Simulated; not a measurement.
# PaAs (rocksalt structure)

The computed numbers are results of PBE+U (U_eff = 3 eV on Pa 5f), scalar-relativistic (collinear spin) in a plane-wave PAW code at 420 eV, 8×8×8 k-mesh, Gaussian smearing of 0.05 eV; PAW files: the program's generated set soft_2.

```yaml
crystal:
  lattice:
    - [0.00000, 2.95941, 2.95941]
    - [2.95941, 0.00000, 2.95941]
    - [2.95941, 2.95941, 0.00000]
  atoms:
    - { symbol: Pa, position: [0.50000, 0.50000, 0.50000] }
    - { symbol: As, position: [0.00000, 0.00000, 0.00000] }
```

The cell was built from a prototype; rock salt is the usual structure of such lanthanide and actinide compounds.

Magnetic state: ferromagnetic, site spin moments Pa 0.91 μB.

Path: Γ–X–U | K–Γ–L–W–X, with Γ = (0.000, 0.000, 0.000), X = (0.500, 0.000, 0.500), U = (0.625, 0.250, 0.625), K = (0.375, 0.375, 0.750), L = (0.500, 0.500, 0.500), W = (0.500, 0.250, 0.750) in reciprocal vectors of the calculation's cell.

Is it a metal or an insulator, and if it has a gap, where are the band edges on this path?

A metal: bands cross the Fermi level.

Bands as a text map, energy in eV from the Fermi level (dashes), each leg drawn with the same width, + spin up, o spin down, # both:
```
  4.86 |             o             +  o  #   +oooooo    
  4.57 |     oo     o#oo          o   +o#    o++++++o   
  4.29 |    o##ooooo####o    o    #    +     +oooooo#ooo
  4.00 |oooo##++++####++#oo  +oooo+         oo+++++###++
  3.71 | # o++# o#o++ oo + oo+   o+        o++o   o+ +  
  3.43 |ooo+o  #+o   +++o #  oooo+    oooo#+  +ooo#o  ##
  3.14 |+++#+   o +     +oo#+ +++   oo####ooooo###++ooo 
  2.86 |  #  oooo+       #+oo+   +oo #+++##oo#+++ oo##oo
  2.57 | # +oo###oooooooo+o++o   o +#+    ++++   ++   ##
  2.29 |o #o#+++ +#######o#oo#oo###o+ooooooooo    o###++
  2.00 |#o#+#####oooooooooo#####o###ooooooooooooooooo###
  1.71 |++###oooo########++###++++###################ooo
  1.43 | oo####++############o   oo++########++++++###++
  1.14 |oo##+++++++++++++#+++#ooo+++o+###+#++++++##+++++
  0.86 |++#+             ## #++++  o+o+++##oo   o++     
  0.57 | +#              ++# o+ + o+ +    ++#####       
  0.29 | o                 +#+   ##o#        ++++       
  0.00 |o#--------------o---+##oo##+-------------#------
 -0.29 |+#              +     ++++                #     
 -0.57 |  #+          ##     +   +                 #    
 -0.86 |  + ++++++  o#            +                 ++++
 -1.14 |   o      +#+       +      +                o   
 -1.43 |oo +o    ##+++     +  ooo   +                oo 
 -1.71 |+##o#####oo   +++++  o#+#o   +++++++++++++++++##
 -2.00 | # ##+oo   o         #   #                   ooo
 -2.29 |      +###  oo      #    ##                 o###
 -2.57 |  + +++++#######o o#o#                ooo#####++
 -2.86 |   +  #    #  ++##+       +#        ##+++++#    
        Γ      X      UK       Γ       L       W       X
```

Open d and f shells can converge to several self-consistent states; this is the one that the run reached. No spin–orbit coupling, a notable omission for heavy elements. The order of the orbitals lowers the symmetry, along an axis that is one of several equivalent ones. Site moments are of spin, integrated over atomic spheres. Outside insulating oxides and halides a U of this size tends to overlocalise the f electrons and swell the cell by several per cent or more; the magnetism that it makes in a metal isn't a prediction either. No antiparallel order was tried.

Time and hardware: the run behind this (2 atoms in its input, 2 SCF iterations) took 1.7 min on 2 threads (processor not recorded). The program was a development build.
